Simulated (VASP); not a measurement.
**Si4HO8 (a cell with a defect): single point with r2SCAN**

The system is Si4HO8 (a cell with a defect).

```
Si O H
1.0
     7.40000    0.00000    0.00000
     0.00000    7.40000    0.00000
     0.00000    0.00000    7.40000
Si O H
8 16 2
Direct
  0.00000 0.00000 0.00000
  0.00000 0.50000 0.50000
  0.50000 0.50000 0.00000
  0.50000 0.00000 0.50000
  0.75000 0.25000 0.75000
  0.25000 0.25000 0.25000
  0.25000 0.75000 0.75000
  0.75000 0.75000 0.25000
  0.12500 0.12500 0.12500
  0.87500 0.37500 0.62500
  0.37500 0.62500 0.87500
  0.62500 0.87500 0.37500
  0.37500 0.87500 0.62500
  0.87500 0.62500 0.37500
  0.62500 0.37500 0.87500
  0.12500 0.62500 0.62500
  0.87500 0.87500 0.12500
  0.37500 0.12500 0.37500
  0.37500 0.37500 0.12500
  0.87500 0.12500 0.87500
  0.62500 0.12500 0.62500
  0.12500 0.87500 0.87500
  0.12500 0.37500 0.37500
  0.62500 0.62500 0.12500
  0.43041 0.50000 0.50000
  0.56959 0.50000 0.50000
```

The cell was built by a generator and needn't be a form met in nature.

| Property | Result |
| --- | --- |
| Program | VASP 6.6.1 |
| Task | single point |
| Functional | r2SCAN |
| Potentials or basis | VASP PAW PBE potentials, release 64 (Si, O, H) |
| Cutoff | 450 eV |
| k mesh | 2 × 2 × 2 |
| Occupations | gaussian, width 0.02 eV |
| Spin | no spin polarisation |
| Further INCAR settings | ALGO = Normal; EDIFF = 1e-06 |

- Largest force: 4.643 eV/Å
- Band gap on the k mesh: 6.30 eV, indirect (least direct gap 6.33 eV)

Forces on the atoms (eV/Å):
```
Si   0.000  0.000  0.000
Si   0.000  0.000  0.000
Si   0.000  0.000  0.000
Si   0.000  0.000  0.000
Si  -0.143 -0.066  0.066
Si   0.143 -0.066 -0.066
Si   0.143  0.066  0.066
Si  -0.143  0.066 -0.066
O   -0.015  0.009  0.009
O    0.046  0.047 -0.047
O   -0.049  0.020  0.037
O    0.049  0.037 -0.020
O   -0.049  0.037  0.020
O    0.046 -0.047  0.047
O    0.049 -0.020  0.037
O   -0.046 -0.047 -0.047
O    0.015 -0.009  0.009
O   -0.049 -0.037 -0.020
O   -0.049 -0.020 -0.037
O    0.015  0.009 -0.009
O    0.049 -0.037  0.020
O   -0.015 -0.009 -0.009
O   -0.046  0.047  0.047
O    0.049  0.020 -0.037
H    4.643  0.000  0.000
H   -4.643  0.000  0.000
```

Levels at points of the mesh, in eV from the valence-band top:
```tsv
k point	band 62	band 63	band 64	band 65	band 66	band 67	band 68	band 69
(0.00, 0.00, 0.00)	-0.69	-0.03	-0.03	-0.03	6.30	7.29	8.78	8.78
(0.50, 0.00, 0.00)	-0.44	-0.44	-0.37	-0.37	6.53	7.45	7.99	9.12
(0.00, 0.50, 0.00)	-0.42	-0.42	-0.38	-0.38	6.99	7.37	7.44	9.11
(0.50, 0.50, 0.00)	-0.29	-0.29	-0.26	-0.26	6.87	7.80	7.86	8.48
(0.00, 0.50, 0.50)	-0.31	-0.31	-0.25	-0.24	7.40	7.78	7.78	7.89
(0.50, 0.50, 0.50)	-0.04	-0.04	-0.03	0.00	6.98	8.32	8.32	8.49
```

Wall time 13 min on 1 thread of AMD EPYC 9R45 96-Core Processor (Zen 5) (shared host), peak memory 0.46 GiB.

Caveat: the k mesh is coarse (spacing up to 0.42 Å⁻¹), so the values aren't converged; the PAW data sets were made with another functional, which shifts forces and pressure a little. r2SCAN opens gaps a little over a GGA but as a rule still falls short of measured ones.
